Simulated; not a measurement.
Level of theory: DFT PBE, scalar-relativistic, plane waves, PAW. The final run on the 16-atom cell used 420 eV, a Γ-centred 4×4×4 mesh, 0.02 eV smearing and no spin polarisation.

Formation energies are uncorrected and count from the elements' standard states at the same level.

**Question.** Suggest a trial structure for an orthorhombic semiconductor that holds Zn and 2 more elements, with a gap near 1.0 eV, a formation energy near −0.68 eV/atom and about 25 Å³ per atom, in a cell of 16 atoms. Its symmetry should be Pmn2_1 (No. 31).

**Answer.** Zn₃CdSe₄, space group Pmn2_1 (No. 31). Zn on a site of symmetry 1 is surrounded by 4 Se at 2.48–2.50 Å; around Zn on a site of symmetry m lie 4 Se at 2.48–2.49 Å; Cd is surrounded by 4 Se at 2.66–2.68 Å; Se on a site of symmetry 1 is surrounded by 3 Zn at 2.48–2.49 Å and 1 Cd at 2.66 Å; 2 more sites not described.

Space group Pmn2_1 (No. 31). a = 8.258 Å, b = 7.147 Å, c = 6.773 Å, α = 90.00°, β = 90.00°, γ = 90.00°
| atom | site | symmetry | x | y | z |
| --- | --- | --- | --- | --- | --- |
| Zn | 4b | 1 | 0.7510 | 0.6643 | 0.5008 |
| Zn | 2a | m.. | 0.0000 | 0.1727 | 0.5020 |
| Cd | 2a | m.. | 0.5000 | 0.1645 | 0.5027 |
| Se | 4b | 1 | 0.2381 | 0.3408 | 0.3682 |
| Se | 2a | m.. | 0.0000 | 0.8382 | 0.3980 |
| Se | 2a | m.. | 0.5000 | 0.8130 | 0.3693 |

- Volume per atom: 24.99 Å³
- Density: 5.19 g/cm³
- Energy over the elements: −0.685 eV/atom
- Gap on the 4×4×4 mesh of the 16-atom cell: 0.96 eV

The structure comes from a proposed guess, relaxed at this level; another structure or a mixture of phases may lie lower. The answer needn't be unique; the calculation gave this one.

Kohn–Sham gaps at this level usually fall short of measured ones. The reference form of Se is held partly by dispersion forces, which this level lacks. A later test with randomly moved atoms came back to the same energy, though modes that don't fit the test's cell weren't probed.

Run times: of two of the runs behind this (PBE cell relaxation; inputs of 16 atoms), the shorter took 74 s of wall time and the longer 6.6 min, on one thread of Intel Xeon 6975P-C (Granite Rapids). Launch command: `dft run input.yaml --threads 1 --pin off --max-ram 2560MiB --backend cpu --events-out ev --progress --plain --runs-dir out`. The hosts were shared, and the program was a development build.
